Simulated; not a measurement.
The calculation used DFT PBE, scalar-relativistic, plane waves, PAW. All cells share a 420 eV cutoff and Γ-centred k meshes spaced at most about 0.3 Å⁻¹ (about 0.25 or finer for metals, 2π included). No spin polarisation.

Each guess is relaxed in cell and atoms at zero pressure, on a coarse mesh first where it starts far from rest and then on a converged one. The steps can't lower the symmetry of the start, but it can rise. Energies are static (0 K, no zero-point motion).

Two unrelaxed guesses for Zn2Cd3O5:

A.

```yaml
crystal:
  lattice:
    - [-1.73071, 1.73071, 12.23797]
    - [1.73071, -1.73071, 12.23797]
    - [1.73071, 1.73071, -12.23797]
  atoms:
    - { symbol: Zn, position: [0.60000, 0.60000, 0.00000] }
    - { symbol: Zn, position: [0.40000, 0.40000, 0.00000] }
    - { symbol: Cd, position: [0.00000, 0.00000, 0.00000] }
    - { symbol: Cd, position: [0.20000, 0.20000, 0.00000] }
    - { symbol: Cd, position: [0.80000, 0.80000, 0.00000] }
    - { symbol: O, position: [0.65000, 0.15000, 0.50000] }
    - { symbol: O, position: [0.25000, 0.75000, 0.50000] }
    - { symbol: O, position: [0.85000, 0.35000, 0.50000] }
    - { symbol: O, position: [0.45000, 0.95000, 0.50000] }
    - { symbol: O, position: [0.05000, 0.55000, 0.50000] }
```

B.

```yaml
crystal:
  lattice:
    - [-1.73071, 1.73071, 12.23797]
    - [1.73071, -1.73071, 12.23797]
    - [1.73071, 1.73071, -12.23797]
  atoms:
    - { symbol: Zn, position: [0.60000, 0.60000, 0.00000] }
    - { symbol: Zn, position: [0.40000, 0.40000, 0.00000] }
    - { symbol: Cd, position: [0.00000, 0.00000, 0.00000] }
    - { symbol: Cd, position: [0.20000, 0.20000, 0.00000] }
    - { symbol: Cd, position: [0.80000, 0.80000, 0.00000] }
    - { symbol: O, position: [0.10000, 0.10000, 0.00000] }
    - { symbol: O, position: [0.70000, 0.70000, 0.00000] }
    - { symbol: O, position: [0.30000, 0.30000, 0.00000] }
    - { symbol: O, position: [0.90000, 0.90000, 0.00000] }
    - { symbol: O, position: [0.50000, 0.50000, 0.00000] }
```

Question: Which guess leads to the lower structure, and by how much?

Answer: A ends lower, by 104 meV/atom. A: I-4m2 at 14.7 Å³/atom → I-4m2 at 14.9 Å³/atom; B: I4/mmm at 14.7 Å³/atom → I4/mmm at 12.3 Å³/atom. Counting O atoms around Cd and Zn (those within 1.25 times the shortest such distance or 1.15 times the sum of covalent radii, 1.27 where that leaves under three), the end of A has Zn 4, Cd 4 and the end of B has Zn 6, Cd 6. End of A. Conventional cell: a = 3.454 Å, c = 24.974 Å. Around Zn lie 4 O at 2.02 Å; Cd on a site of symmetry -4m2 has 4 O at 2.21 Å; O on a site of symmetry 2mm has 2 Zn at 2.02 Å and 2 Cd at 2.21 Å; 3 more sites not described. End of B. Conventional cell: a = 3.284 Å, c = 22.875 Å. Around Zn lie 6 O at 2.17–2.32 Å; Cd on a site of symmetry 4/mmm is surrounded by 6 O at 2.26–2.32 Å; O on a site of symmetry 4mm has 2 Cd at 2.26–2.27 Å and 4 Zn at 2.32 Å; 3 more sites not described.

Shaken at random and relaxed again, the end of A came back. Shaken at random and relaxed again, the end of B falls into a cell with space group C2 (No. 5), 26 meV/atom lower, so it is a saddle point or a shallow minimum.
